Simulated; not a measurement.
**RbLuS2 (NaFeO2 type): other levels of theory at one geometry**

The task here is to estimate one member of a computed series from the others.

Method: DFT at several levels, plane waves, PAW.

4 further runs of the same task are left out: 4 that didn't finish. Runs told in other sessions of the task aren't counted.

**The system as given**

It takes space group R-3m (No. 166, trigonal). The conventional cell has a = 4.001 Å, b = 4.001 Å, c = 22.987 Å, α = 90.00°, β = 90.00°, γ = 120.00°. Rb (site symmetry -3m) has 6 S at 3.32 Å in its first shell of neighbours. Around Lu (site symmetry -3m) lie 6 S at 2.73 Å. Around S (site symmetry 3m) lie 3 Lu at 2.73 Å and 3 Rb at 3.32 Å.

Coordinates:

```cif
data_structure
_symmetry_space_group_name_H-M 'P 1'
_symmetry_Int_Tables_number 1
_cell_length_a 8.0030
_cell_length_b 8.0030
_cell_length_c 8.0030
_cell_angle_alpha 28.953
_cell_angle_beta 28.953
_cell_angle_gamma 28.953
_cell_volume 106.24
loop_
_atom_site_label
_atom_site_type_symbol
_atom_site_fract_x
_atom_site_fract_y
_atom_site_fract_z
_atom_site_occupancy
Rb1 Rb 0.50000 0.50000 0.50000 1
Lu1 Lu 0.00000 0.00000 0.00000 1
S1 S 0.27033 0.27033 0.27033 1
S2 S 0.72967 0.72967 0.72967 1
```

This cell comes from an earlier session at PBE: 26.560 Å³/atom at 0.01 GPa, on a 10×10×10 mesh, mesh gap 2.33 eV.

Levels to run: PBE+SOC; r²SCAN; PBEsol; LDA. Hardware: 2 threads of Intel Xeon Platinum 8375C at 2.90GHz (Ice Lake), shared host.

Set-up of the first run:

Contents of input.yaml:

```yaml
crystal:
  lattice:
    - [2.0006352878, 1.155067322, 7.6623419838]
    - [-2.0006352878, 1.155067322, 7.6623419838]
    - [0.0, -2.3101346439, 7.6623419838]
  atoms:
    - { symbol: Rb, position: [0.5, 0.5, 0.5] }
    - { symbol: Lu, position: [0.0, 0.0, 0.0] }
    - { symbol: S, position: [0.270327446, 0.270327446, 0.270327446] }
    - { symbol: S, position: [0.729672554, 0.729672554, 0.729672554] }
basis:
  ecutwfc: 420
  ecutrho_ratio: 4
kpoints:
  mp_grid: { grid: [10, 10, 10] }
hamiltonian:
  xc: pbe
scf:
  occupations: { method: gaussian, width: 0.05 }
output:
  forces: true
  stress: true
  eigenvalues: true
  populations: true
  hubbard: { sites: [{ species: Lu, l: f }] }
  dos: { projected: true, de: 0.02 }
  write_density: true
  write_potential: true
  elf: true
  volumetric_format: npy
magnetization:
  noncollinear: true
  spin_orbit: true
```

On the command line:

```bash
$ dft run input.yaml --threads 2 --pin off --max-ram 2662MiB --backend cpu --events-out ev --progress --plain --runs-dir out
```

Steps of the session up to this table: PBE+SOC; r²SCAN; PBEsol; LDA.

One of the session's tables, all rows but one given; the rest of the session is left out.

```
  level  gap on the mesh (eV)  pressure (GPa)
    PBE                  2.33             0.0
    LDA                     ?               ?
 PBEsol                  2.21            -2.4
PBE+SOC                  2.27            -0.1
 r²SCAN                  2.72            -0.9
```

Estimate the missing values for LDA.

The run gave: gap on the mesh (eV): 2.10; pressure (GPa): -4.4. In the column «gap on the mesh (eV)» it is the lowest.

The pressure runs from -4.4 GPa (LDA) to 0.0 GPa (PBE); a negative pressure means that level wants a smaller cell, a positive one a larger cell. The gap is widest with r²SCAN (2.72 eV) and narrowest with LDA (2.10 eV). Total energies of different levels have different zeros and can't be compared.

Wall times with 4 atoms in the input: LDA single point, 8.4 s; PBEsol single point, 8.5 s; r2SCAN single point, 20 s; PBE single point, 48 s; PBE single point with spin-orbit coupling, 59 s. They ran on 2 threads of Intel Xeon Platinum 8375C (Ice Lake). This isn't a like-for-like benchmark. The machines were shared, so the times are rough. The program was a development build.
